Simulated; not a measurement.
# Al2O3 (Corundum): the gap under strain at three levels, part 3 of 4

Wanted: gap changes of Al2O3 (Corundum) under several strains (per length; ions relaxed at each).

A semilocal functional, HSE06 and G0W0, plane waves, PAW. Known limits of the many-body steps: not at the basis limit.

So far. Step 9 (Hydrostatic +1.5 %: HSE06): The gap stands +1.82 eV against PBE. Step 11 (Hydrostatic +1.0 %: PBE): The gap is direct, at Γ.

## 12. Hydrostatic +1.0 %: G0W0

This step: G0W0 on PBE, plane waves, PAW; PAW set soft_1.

The input, input.yaml:

```yaml
crystal:
  lattice:
    - [2.4040525, 1.387980358, 4.3751853334]
    - [-2.4040525, 1.387980358, 4.3751853334]
    - [0.0, -2.7759607161, 4.3751853334]
  atoms:
    - { symbol: Al, position: [0.3521230188, 0.3521230188, 0.3521230188] }
    - { symbol: Al, position: [0.1478769812, 0.1478769812, 0.1478769812] }
    - { symbol: Al, position: [0.6478769812, 0.6478769812, 0.6478769812] }
    - { symbol: Al, position: [0.8521230188, 0.8521230188, 0.8521230188] }
    - { symbol: O, position: [0.5562108496, 0.9437891504, 0.25] }
    - { symbol: O, position: [0.25, 0.5562108496, 0.9437891504] }
    - { symbol: O, position: [0.9437891504, 0.25, 0.5562108496] }
    - { symbol: O, position: [0.4437891504, 0.0562108496, 0.75] }
    - { symbol: O, position: [0.75, 0.4437891504, 0.0562108496] }
    - { symbol: O, position: [0.0562108496, 0.75, 0.4437891504] }
kpoints:
  mp_grid: { grid: [4, 4, 4] }
hamiltonian:
  xc: pbe
  pseudopotentials: { kind: paw, paw: { folder: soft_1 } }
scf:
  occupations: { method: fixed }
gw:
  n_empty_bands: 319
  ecut_chi: 140
  qp_bands: [v3, c3]
  qp_kpoints: band_edges
  screening: { model: contour_deformation }
```

Command:

```sh
> dft run input.yaml --threads 3 --pin off --max-ram 92160MiB --backend cuda --events-out ev --progress --plain --runs-dir out --devices 1 --max-vram 13GiB
```

Numbers of over 12 decimals in the logs are rounded to 6 here.

The program printed:

```text
GPUs: using 1 of 1 available (devices: 1).
[...]
GPU FFT provider: cuFFT
GPU libraries: cuBLAS 13.8.2, cuFFT 12.4.0, cuSOLVER 12.3.4
Crystal: 10 atoms, lattice volume = 87.594 Å³
Basis set: ecut = 420 eV, 1707 PW (Γ)
Bands: 34, of which v1, the nominal top of the filled ones, is band 24 counted from 1 (23 counted from 0)
Symmetry: 12 space group operations
[...]
k-points: 13 of 64
[...]
1    23      7.1897   -26.7000     4.3230   -21.0408  0.8029     5.8407     5.8536  root
[...]
12    24      6.9711   -26.6350     4.3587   -20.9087  0.8024     5.5898     5.6035  root
    12    25     15.6858   -10.6528    -4.1841   -16.2835  0.8413    17.1439    17.1324  root
    12    26     15.6858   -10.6528    -4.1841   -16.2835  0.8413    17.1439    17.1324  root
    12    27     18.1984    -7.0921    -4.5452   -12.9696  0.8535    19.5413    19.5308  root
[key lines of the parts left out:]
SCF converged after 7 iterations
Free energy (F): -5569.657063 eV
Fermi energy:    7.321284 eV
```

Run time: 28 s. Hardware: 1 × NVIDIA H100 80GB HBM3 (shared by 6 runs) with 3 threads of AMD EPYC 7R13 (Zen 3), shared host; peak memory 1.4 GiB.

Numbers from this step:

| Quantity | Value |
| --- | --- |
| bands summed | 343 |
| RPA ε∞ on this mesh (eigenvalues) | 3.095, 3.125, 3.125 |
| plane waves in the screening matrix | 327 |
| G0W0 gap on the mesh | 8.440 eV |
| k of the valence top | 0, 0, 0 |
| k of the conduction bottom | 0, 0, 0 |
| starting gap on the mesh | 5.856 eV |
| least direct G0W0 gap on the computed points | 8.440 eV |

The gap on the mesh goes from 5.86 eV to 8.44 eV, a correction of +2.58 eV. Between the two edge states, bare exchange in place of the xc potential would open the gap by 10.64 eV, and correlation takes back 8.06 eV.

## 13. Hydrostatic +1.0 %: HSE06

This step: DFT, HSE06, plane waves, PAW; PAW set soft_1.

Edit input.yaml of step 12 so:

```diff
@@ -18,4 +18,15 @@
   mp_grid: { grid: [4, 4, 4] }
+  band_path:
+    path:
+      - [0.0, 0.0, 0.0]
+      - [0.5, 0.5, 0.5]
+      - [0.76623952, 0.23376048, 0.5]
+      - [0.5, -0.23376048, 0.23376048]
+      - [0.5, 0.0, 0.0]
+      - [0.36688024, -0.36688024, 0.0]
+      - [0.63311976, 0.0, 0.36688024]
+      - [0.5, 0.0, 0.5]
+    npoints: 1
 hamiltonian:
-  xc: pbe
+  xc: hse06
   pseudopotentials: { kind: paw, paw: { folder: soft_1 } }
@@ -23,7 +34,4 @@
   occupations: { method: fixed }
-gw:
-  n_empty_bands: 319
-  ecut_chi: 140
-  qp_bands: [v3, c3]
-  qp_kpoints: band_edges
-  screening: { model: contour_deformation }
+  n_extra_bands: 7
+output:
+  eigenvalues: true
```

The program printed:

```text
[...]
GPUs: using 1 of 1 available (devices: 1).
[...]
GPU FFT provider: cuFFT
GPU libraries: cuBLAS 13.8.2, cuFFT 12.4.0, cuSOLVER 12.3.4
Crystal: 10 atoms, lattice volume = 87.594 Å³
Basis set: ecut = 420 eV, 1707 PW (Γ)
Bands: 31, of which v1, the nominal top of the filled ones, is band 24 counted from 1 (23 counted from 0)
Symmetry: 12 space group operations
[...]
k-points: 13 of 64
[...]
Fermi energy:    6.054698 eV
[...]
--- Band table (eV; the first three rows and the last of 13) ---
  k-point 0: bands = [... 20 lower, 5.4982, 6.0108, 6.0108, 6.0547, 13.7467, 16.8741, 18.5221, 19.3576, ... 3 higher]
  k-point 1: bands = [... 20 lower, 5.2295, 5.5659, 5.8886, 5.9309, 15.0516, 17.8059, 17.9040, 18.5882, ... 3 higher]
  k-point 2: bands = [... 20 lower, 5.0819, 5.0819, 5.7493, 5.7493, 17.1887, 17.1887, 17.3795, 17.3795, ... 3 higher]
  k-point 12: bands = [... 20 lower, 5.6536, 5.6536, 5.6536, 5.6536, 16.3502, 16.3502, 18.8878, 18.8878, ... 3 higher]
[key lines of the parts left out:]
Free energy (F): -5570.963053 eV
```

The job ended after 34 s (1 × NVIDIA H100 80GB HBM3 (shared by 6 runs) with 3 threads; peak memory 1.3 GiB).

Numbers from this step:

```
gap                  : 7.692 eV
valence top at       : Γ
conduction bottom at : Γ
least direct gap     : 7.692 eV
```

The gap stands +1.84 eV against PBE.

## 14. Uniaxial along z -0.5 %: relaxing the ions

This step: DFT, PBE, plane waves, PAW; PAW set soft_1.

The cell differs from the one that the last finished run ended in (a 5.182 → 5.112 Å, b 5.182 → 5.112 Å, c 5.182 → 5.112 Å, α 55.3 → 55.5°, β 55.3 → 55.5°, γ 55.3 → 55.5°).

The input, input.yaml:

```yaml
crystal:
  lattice:
    - [2.38025, 1.3742379782, 4.3102073334]
    - [-2.38025, 1.3742379782, 4.3102073334]
    - [0.0, -2.7484759565, 4.3102073334]
  atoms:
    - { symbol: Al, position: [0.3520565183, 0.3520565183, 0.3520565183] }
    - { symbol: Al, position: [0.1479434817, 0.1479434817, 0.1479434817] }
    - { symbol: Al, position: [0.6479434817, 0.6479434817, 0.6479434817] }
    - { symbol: Al, position: [0.8520565183, 0.8520565183, 0.8520565183] }
    - { symbol: O, position: [0.5564355158, 0.9435644842, 0.25] }
    - { symbol: O, position: [0.25, 0.5564355158, 0.9435644842] }
    - { symbol: O, position: [0.9435644842, 0.25, 0.5564355158] }
    - { symbol: O, position: [0.4435644842, 0.0564355158, 0.75] }
    - { symbol: O, position: [0.75, 0.4435644842, 0.0564355158] }
    - { symbol: O, position: [0.0564355158, 0.75, 0.4435644842] }
kpoints:
  mp_grid: { grid: [6, 6, 6] }
hamiltonian:
  xc: pbe
  pseudopotentials: { kind: paw, paw: { folder: soft_1 } }
scf:
  occupations: { method: fermi_dirac, width: 0.02 }
relax:
  f_tol: 0.01
output:
  write_density: true
  write_potential: true
  elf: true
  volumetric_format: npy
```

The program printed:

```text
GPUs: using 1 of 1 available (devices: 1).
[...]
GPU FFT provider: cuFFT
GPU libraries: cuBLAS 13.8.2, cuFFT 12.4.0, cuSOLVER 12.3.4
Crystal: 10 atoms, lattice volume = 84.593 Å³
Basis set: ecut = 420 eV, 1629 PW (Γ), exchange–correlation on 72×72×72 points (8 copies of the dense FFT grid, shifted against one another)
Bands: 34, of which v1, the nominal top of the filled ones, is band 24 counted from 1 (23 counted from 0)
[...]
- { symbol: Al, position: [0.147818, 0.147818, 0.147818] }
    - { symbol: Al, position: [0.647818, 0.647818, 0.647818] }
    - { symbol: Al, position: [0.852182, 0.852182, 0.852182] }
    - { symbol: O, position: [0.556371, 0.943629, 0.250000] }
    - { symbol: O, position: [0.250000, 0.556371, 0.943629] }
    - { symbol: O, position: [0.943629, 0.25, 0.556371] }
    - { symbol: O, position: [0.443629, 0.056371, 0.75] }
    - { symbol: O, position: [0.750000, 0.443629, 0.056371] }
    - { symbol: O, position: [0.056371, 0.75, 0.443629] }
[key lines of the parts left out:]
SCF converged after 3 iterations
Free energy (F): -5569.579519 eV
Fermi energy:    10.930925 eV
```

Wall time 12 s (1 × NVIDIA H100 80GB HBM3 (shared by 6 runs) with 3 threads); peak memory 0.93 GiB.

No atom moved by 0.005 Å in the relaxation.

## 15. Uniaxial along z -0.5 %: PBE

The input, input.yaml:

```yaml
crystal:
  lattice:
    - [2.38025, 1.3742379782, 4.3102073334]
    - [-2.38025, 1.3742379782, 4.3102073334]
    - [0.0, -2.7484759565, 4.3102073334]
  atoms:
    - { symbol: Al, position: [0.3521823677, 0.3521823677, 0.3521823677] }
    - { symbol: Al, position: [0.1478176323, 0.1478176323, 0.1478176323] }
    - { symbol: Al, position: [0.6478176323, 0.6478176323, 0.6478176323] }
    - { symbol: Al, position: [0.8521823677, 0.8521823677, 0.8521823677] }
    - { symbol: O, position: [0.5563711989, 0.9436288011, 0.25] }
    - { symbol: O, position: [0.25, 0.5563711989, 0.9436288011] }
    - { symbol: O, position: [0.9436288011, 0.25, 0.5563711989] }
    - { symbol: O, position: [0.4436288011, 0.0563711989, 0.75] }
    - { symbol: O, position: [0.75, 0.4436288011, 0.0563711989] }
    - { symbol: O, position: [0.0563711989, 0.75, 0.4436288011] }
kpoints:
  mp_grid: { grid: [6, 6, 6] }
  band_path:
    path:
      - [0.0, 0.0, 0.0]
      - [0.5, 0.5, 0.5]
      - [0.76623952, 0.23376048, 0.5]
      - [0.5, -0.23376048, 0.23376048]
      - [0.5, 0.0, 0.0]
      - [0.36688024, -0.36688024, 0.0]
      - [0.63311976, 0.0, 0.36688024]
      - [0.5, 0.0, 0.5]
    npoints: 1
hamiltonian:
  xc: pbe
  pseudopotentials: { kind: paw, paw: { folder: soft_1 } }
scf:
  occupations: { method: fermi_dirac, width: 0.02 }
  n_extra_bands: 7
output:
  eigenvalues: true
  forces: true
  stress: true
  write_density: true
  write_potential: true
  elf: true
  volumetric_format: npy
```

The program printed:

```text
[...]
GPUs: using 1 of 1 available (devices: 1).
[...]
GPU FFT provider: cuFFT
GPU libraries: cuBLAS 13.8.2, cuFFT 12.4.0, cuSOLVER 12.3.4
Crystal: 10 atoms, lattice volume = 84.593 Å³
Basis set: ecut = 420 eV, 1629 PW (Γ), exchange–correlation on 72×72×72 points (8 copies of the dense FFT grid, shifted against one another)
[...]
k-point 0: bands = [... 20 lower, 7.2672, 7.7163, 7.7163, 7.8034, 14.0509, 16.9374, 18.6225, 19.4289, ... 3 higher]
  k-point 1: bands = [... 20 lower, 7.0873, 7.4283, 7.6788, 7.7440, 14.6802, 17.4445, 18.1957, 18.9964, ... 3 higher]
  k-point 2: bands = [... 20 lower, 6.9264, 7.2278, 7.5389, 7.6022, 15.9949, 17.6726, 17.9734, 18.3757, ... 3 higher]
  k-point 31: bands = [... 20 lower, 7.3738, 7.3738, 7.3738, 7.3738, 16.4881, 16.4881, 18.9445, 18.9445, ... 3 higher]
[key lines of the parts left out:]
SCF converged after 8 iterations
Free energy (F): -5569.579519 eV
Fermi energy:    10.931015 eV
P = ⅓ Tr σ = 8.4887 GPa (84.887 kbar)
```

The job ended after 6.3 s (1 × NVIDIA H100 80GB HBM3 (shared by 6 runs) with 3 threads; peak memory 0.92 GiB; 4.2 s of CPU time).

This step gave:

```
pressure             : 8.489 GPa
gap                  : 6.248 eV
valence top at       : Γ
conduction bottom at : Γ
least direct gap     : 6.248 eV
```

The gap is direct, at Γ. The pressure of 8 GPa says that this functional would expand the cell; it is kept.

## 16. Uniaxial along z -0.5 %: G0W0

This step: G0W0 on PBE, plane waves, PAW; PAW set soft_1.

input.yaml, the sections that differ from step 15:

```yaml
kpoints:
  mp_grid: { grid: [4, 4, 4] }
scf:
  occupations: { method: fixed }
gw:
  n_empty_bands: 319
  ecut_chi: 140
  qp_bands: [v3, c3]
  qp_kpoints: band_edges
  screening: { model: contour_deformation }
# crystal, hamiltonian: as in step 15
# output: removed
```

The program printed:

```text
GPUs: using 1 of 1 available (devices: 1).
[...]
GPU FFT provider: cuFFT
GPU libraries: cuBLAS 13.8.2, cuFFT 12.4.0, cuSOLVER 12.3.4
Crystal: 10 atoms, lattice volume = 84.593 Å³
Basis set: ecut = 420 eV, 1629 PW (Γ)
Bands: 34, of which v1, the nominal top of the filled ones, is band 24 counted from 1 (23 counted from 0)
Symmetry: 12 space group operations
[...]
k-points: 13 of 64
[...]
1    23      7.6118   -26.8224     4.3084   -21.1294  0.8073     6.2142     6.2272  root
[...]
12    24      7.3739   -26.7539     4.3456   -20.9903  0.8068     5.9421     5.9560  root
    12    25     16.4881   -10.4882    -4.2380   -16.1812  0.8449    17.9541    17.9431  root
    12    26     16.4881   -10.4882    -4.2380   -16.1812  0.8449    17.9541    17.9431  root
    12    27     18.9445    -7.1251    -4.5599   -13.0395  0.8564    20.3092    20.2989  root
[key lines of the parts left out:]
SCF converged after 7 iterations
Free energy (F): -5569.579570 eV
Fermi energy:    7.803417 eV
```

Run time: 20 s. Hardware: 1 × NVIDIA H100 80GB HBM3 (shared by 6 runs) with 3 threads; peak memory 1.4 GiB.

Numbers from this step:

- bands summed: 343
- RPA ε∞ on this mesh (eigenvalues): 3.051, 3.090, 3.090
- plane waves in the screening matrix: 321
- G0W0 gap on the mesh: 8.909 eV
- k of the valence top: 0, 0, 0
- k of the conduction bottom: 0, 0, 0
- starting gap on the mesh: 6.248 eV
- least direct G0W0 gap on the computed points: 8.909 eV

The gap on the mesh goes from 6.25 eV to 8.91 eV, a correction of +2.66 eV. Between the two edge states, bare exchange in place of the xc potential would open the gap by 10.80 eV, and correlation takes back 8.13 eV.

## 17. Uniaxial along z -0.5 %: HSE06

This step: DFT, HSE06, plane waves, PAW; PAW set soft_1.

Edit input.yaml of step 16 so:

```diff
@@ -18,4 +18,15 @@
   mp_grid: { grid: [4, 4, 4] }
+  band_path:
+    path:
+      - [0.0, 0.0, 0.0]
+      - [0.5, 0.5, 0.5]
+      - [0.76623952, 0.23376048, 0.5]
+      - [0.5, -0.23376048, 0.23376048]
+      - [0.5, 0.0, 0.0]
+      - [0.36688024, -0.36688024, 0.0]
+      - [0.63311976, 0.0, 0.36688024]
+      - [0.5, 0.0, 0.5]
+    npoints: 1
 hamiltonian:
-  xc: pbe
+  xc: hse06
   pseudopotentials: { kind: paw, paw: { folder: soft_1 } }
@@ -23,7 +34,8 @@
   occupations: { method: fixed }
-gw:
-  n_empty_bands: 319
-  ecut_chi: 140
-  qp_bands: [v3, c3]
-  qp_kpoints: band_edges
-  screening: { model: contour_deformation }
+  n_extra_bands: 7
+output:
+  eigenvalues: true
+  write_density: true
+  write_potential: true
+  elf: true
+  volumetric_format: npy
```

The program printed:

```text
[...]
GPUs: using 1 of 1 available (devices: 1).
[...]
GPU FFT provider: cuFFT
GPU libraries: cuBLAS 13.8.2, cuFFT 12.4.0, cuSOLVER 12.3.4
Crystal: 10 atoms, lattice volume = 84.593 Å³
Basis set: ecut = 420 eV, 1629 PW (Γ)
Bands: 31, of which v1, the nominal top of the filled ones, is band 24 counted from 1 (23 counted from 0)
Symmetry: 12 space group operations
[...]
k-points: 13 of 64
[...]
Fermi energy:    6.522978 eV
[...]
--- Band table (eV; the first three rows and the last of 13) ---
  k-point 0: bands = [... 20 lower, 5.8886, 6.4222, 6.4222, 6.5230, 14.6384, 17.5586, 19.4446, 20.1861, ... 3 higher]
  k-point 1: bands = [... 20 lower, 5.6260, 5.9806, 6.2976, 6.3750, 15.9372, 18.6268, 18.6674, 19.2822, ... 3 higher]
  k-point 2: bands = [... 20 lower, 5.4647, 5.4647, 6.1688, 6.1688, 17.9755, 17.9755, 18.2497, 18.2497, ... 3 higher]
  k-point 12: bands = [... 20 lower, 6.0422, 6.0422, 6.0422, 6.0422, 17.1596, 17.1596, 19.6414, 19.6414, ... 3 higher]
[key lines of the parts left out:]
Free energy (F): -5571.042593 eV
```

Elapsed: 29 s, on 1 × NVIDIA H100 80GB HBM3 (shared by 6 runs) with 3 threads; peak memory 1.3 GiB.

Numbers from this step:

- gap: 8.115 eV
- valence top at: Γ
- conduction bottom at: Γ
- least direct gap: 8.115 eV

The gap stands +1.87 eV against PBE.

## 18. Biaxial in xy +4.0 %: relaxing the ions

This step: DFT, PBE, plane waves, PAW; PAW set soft_1.

The cell differs from the one that the last finished run ended in (a 5.112 → 5.190 Å, b 5.112 → 5.190 Å, c 5.112 → 5.190 Å, α 55.5 → 57.0°, β 55.5 → 57.0°, γ 55.5 → 57.0°).

The input, input.yaml:

```yaml
crystal:
  lattice:
    - [2.47546, 1.4292074973, 4.3318666667]
    - [-2.47546, 1.4292074973, 4.3318666667]
    - [0.0, -2.8584149947, 4.3318666667]
  atoms:
    - { symbol: Al, position: [0.3520565183, 0.3520565183, 0.3520565183] }
    - { symbol: Al, position: [0.1479434817, 0.1479434817, 0.1479434817] }
    - { symbol: Al, position: [0.6479434817, 0.6479434817, 0.6479434817] }
    - { symbol: Al, position: [0.8520565183, 0.8520565183, 0.8520565183] }
    - { symbol: O, position: [0.5564355158, 0.9435644842, 0.25] }
    - { symbol: O, position: [0.25, 0.5564355158, 0.9435644842] }
    - { symbol: O, position: [0.9435644842, 0.25, 0.5564355158] }
    - { symbol: O, position: [0.4435644842, 0.0564355158, 0.75] }
    - { symbol: O, position: [0.75, 0.4435644842, 0.0564355158] }
    - { symbol: O, position: [0.0564355158, 0.75, 0.4435644842] }
kpoints:
  mp_grid: { grid: [6, 6, 6] }
hamiltonian:
  xc: pbe
  pseudopotentials: { kind: paw, paw: { folder: soft_1 } }
scf:
  occupations: { method: fermi_dirac, width: 0.02 }
relax:
  f_tol: 0.01
```

The program printed:

```text
GPUs: using 1 of 1 available (devices: 1).
[...]
GPU FFT provider: cuFFT
GPU libraries: cuBLAS 13.8.2, cuFFT 12.4.0, cuSOLVER 12.3.4
Crystal: 10 atoms, lattice volume = 91.955 Å³
Basis set: ecut = 420 eV, 1797 PW (Γ), exchange–correlation on 72×72×72 points (8 copies of the dense FFT grid, shifted against one another)
Bands: 34, of which v1, the nominal top of the filled ones, is band 24 counted from 1 (23 counted from 0)
[...]
- { symbol: Al, position: [0.146592, 0.146592, 0.146592] }
    - { symbol: Al, position: [0.646592, 0.646592, 0.646592] }
    - { symbol: Al, position: [0.853408, 0.853408, 0.853408] }
    - { symbol: O, position: [0.554611, 0.945389, 0.250000] }
    - { symbol: O, position: [0.250000, 0.554611, 0.945389] }
    - { symbol: O, position: [0.945389, 0.25, 0.554611] }
    - { symbol: O, position: [0.445389, 0.054611, 0.75] }
    - { symbol: O, position: [0.750000, 0.445389, 0.054611] }
    - { symbol: O, position: [0.054611, 0.75, 0.445389] }
[key lines of the parts left out:]
SCF converged after 2 iterations
Free energy (F): -5569.406177 eV
Fermi energy:    9.433757 eV
```

Elapsed: 13 s, on 1 × NVIDIA H100 80GB HBM3 (shared by 6 runs) with 3 threads; peak memory 0.93 GiB; 5.8 s of CPU time.

Step by step:

```csv
step,energy less that of the first step (eV),largest force component (eV/Å)
1,0.0000,0.2581
2,-0.0123,0.0766
3,-0.0126,0.0568
4,-0.0133,0.0009
5,-0.0133,0.0009
```

The run keeps the 12 symmetry operations that it works with, so distortions that break them were not tested.

The atoms that moved most (Å):

| atom | dx | dy | dz | length |
| --- | --- | --- | --- | --- |
| Al2 | 0.000 | 0.000 | -0.018 | 0.018 |
| Al4 | 0.000 | 0.000 | 0.018 | 0.018 |
| Al3 | 0.000 | 0.000 | -0.018 | 0.018 |
| Al1 | 0.000 | 0.000 | 0.018 | 0.018 |
| O9 | -0.005 | 0.008 | 0.000 | 0.009 |
| O5 | -0.009 | 0.000 | 0.000 | 0.009 |
| O6 | 0.005 | -0.008 | 0.000 | 0.009 |
| O10 | -0.005 | -0.008 | 0.000 | 0.009 |

(Part 3 of 4 ends here.)

[Paths, hosts, dates, memory and timing lines, banners, echoed tables and standing remarks are left out of the program output.]

[Logs are printed without paths, hosts, clocks, repeated set-up lines and the standing remarks that a program may print on its own settings, such as how far it seeks lower states.]

[Runs of the session that timed out or met a known fault of the program may be left out.]

[Cells called generated may have been cut or substituted from an entry of the Crystallography Open Database or the Materials Project.]

[Hosts, paths, dates, database ids (printed as entryN), source tags and the programs' standing remarks are cut or masked in the printed files.]
